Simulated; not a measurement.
Level of theory: DFT PBE, scalar-relativistic, plane waves, PAW. All cells share a 420 eV cutoff and Γ-centred k meshes spaced at most about 0.3 Å⁻¹ (about 0.25 or finer for metals, 2π included). No spin polarisation.

These are static total energies at zero pressure.

Two relaxed structures of Al3BiO3:

A.

```cif
data_structure
_symmetry_space_group_name_H-M 'R3m:H'
_symmetry_Int_Tables_number 160
_cell_length_a 7.4497
_cell_length_b 7.4497
_cell_length_c 6.6013
_cell_angle_alpha 90.000
_cell_angle_beta 90.000
_cell_angle_gamma 120.000
_cell_volume 317.28
loop_
_atom_site_label
_atom_site_type_symbol
_atom_site_symmetry_multiplicity
_atom_site_Wyckoff_symbol
_atom_site_fract_x
_atom_site_fract_y
_atom_site_fract_z
_atom_site_occupancy
Al1 Al 9 b 0.14648 0.85352 0.31625 1
Bi1 Bi 3 a 0.00000 0.00000 0.86914 1
O1 O 9 b 0.87403 0.74806 0.39410 1
```

B.

```cif
data_structure
_symmetry_space_group_name_H-M 'P6_3/m'
_symmetry_Int_Tables_number 176
_cell_length_a 9.9249
_cell_length_b 9.9249
_cell_length_c 3.0702
_cell_angle_alpha 90.000
_cell_angle_beta 90.000
_cell_angle_gamma 120.000
_cell_volume 261.90
loop_
_atom_site_label
_atom_site_type_symbol
_atom_site_symmetry_multiplicity
_atom_site_Wyckoff_symbol
_atom_site_fract_x
_atom_site_fract_y
_atom_site_fract_z
_atom_site_occupancy
Al1 Al 6 h 0.66870 0.85250 0.25000 1
Bi1 Bi 2 c 0.66667 0.33333 0.75000 1
O1 O 6 h 0.74059 0.97018 0.75000 1
```

Problem. Which would you expect to be lower, and how large is the difference?

Solution. B is lower, by 32 meV/atom. A has space group R3m (No. 160), 15.1 Å³/atom and a gap of 0.69 eV on its mesh; B has space group P6_3/m (No. 176), 18.7 Å³/atom and no gap. Counting O atoms around Al and Bi (those within 1.25 times the shortest such distance or 1.15 times the sum of covalent radii; a plus sign parts nearer from farther groups; the shortest distance is added where it is long for a bond), A has Al 3, Bi 3+3 from 3.0 Å and B has Al 3, Bi 9 from 3.9 Å. The lower one is the more open, so pressure narrows the difference. Both come from invented guesses.

Spin–orbit coupling, which can matter for Bi, is left out. Kohn–Sham gaps at this level usually fall short of measured ones. The missing spin–orbit coupling can work the other way here. Cells relaxed within their symmetry can be saddle points.
